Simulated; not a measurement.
Method: DFT PBE, scalar-relativistic, plane waves, PAW. Settings: cutoff 420 eV, Γ-centred meshes spaced at most about 0.3 Å⁻¹ (2π included), Gaussian smearing. No spin polarisation in the final relaxations.

These are static total energies at zero pressure. All come from trial cells, and lower structures may exist.

Question: Which of these relaxed structures of LiBH4 is the lowest in energy?
1.

```
Li B H
1.0
    -2.46541    2.46541    3.40530
     2.46541   -2.46541    3.40530
     2.46541    2.46541   -3.40530
Li B H
1 1 4
Direct
  0.75000 0.25000 0.50000
  0.00000 0.00000 0.00000
  0.89652 0.09768 0.20116
  0.89652 0.69536 0.79884
  0.90232 0.10348 0.79884
  0.30464 0.10348 0.20116
```

2.

```
Li B H
1.0
     4.23813    0.00000    0.00000
    -0.10000    4.30232    0.00000
    -0.07382   -0.36223    5.74513
Li B H
2 2 8
Direct
  0.00472 0.47311 0.75679
  0.44654 0.02817 0.25159
  0.99804 0.02008 0.97903
  0.50850 0.47717 0.52134
  0.18693 0.23713 0.02297
  0.59956 0.69459 0.41169
  0.50155 0.55754 0.72880
  0.05293 0.80494 0.10208
  0.24702 0.38123 0.45224
  0.73247 0.11784 0.00866
  0.02212 0.93949 0.77231
  0.69961 0.26873 0.49251
```

Answer: 2. It has space group P1 (No. 1); the next, 1, with space group I-4m2 (No. 119), lies 75 meV/atom higher. Counting H atoms around B and Li (those within 1.25 times the shortest such distance or 1.15 times the sum of covalent radii; a slash parts the counts of unlike sites), the lowest has Li 6/9, B 4 and the next has Li 4, B 4.

With hydrogen, zero-point motion can shift such differences by 10 meV/atom or more. Cells relaxed within their symmetry can be saddle points. The P1 cell of LiBH4 came from shaking the I-4m2 one. The part of the Crystallography Open Database at hand lists LiBH4 in space groups No. 40, 62, 186; no cell shown has one of them. Some types were kept out of the candidates beforehand, so the set may lack a known form.

Run times: of two of the runs behind this (PBE cell relaxation; inputs of 6 to 12 atoms), the shorter took 28 s of wall time and the longer 1.8 min, on one thread of Arm Neoverse V1. Launch command: `dft run input.yaml --threads 1 --pin off --max-ram 2560MiB --backend cpu --events-out ev --progress --plain --runs-dir out`. The hosts were shared, so the times are rough. The program was a development build.
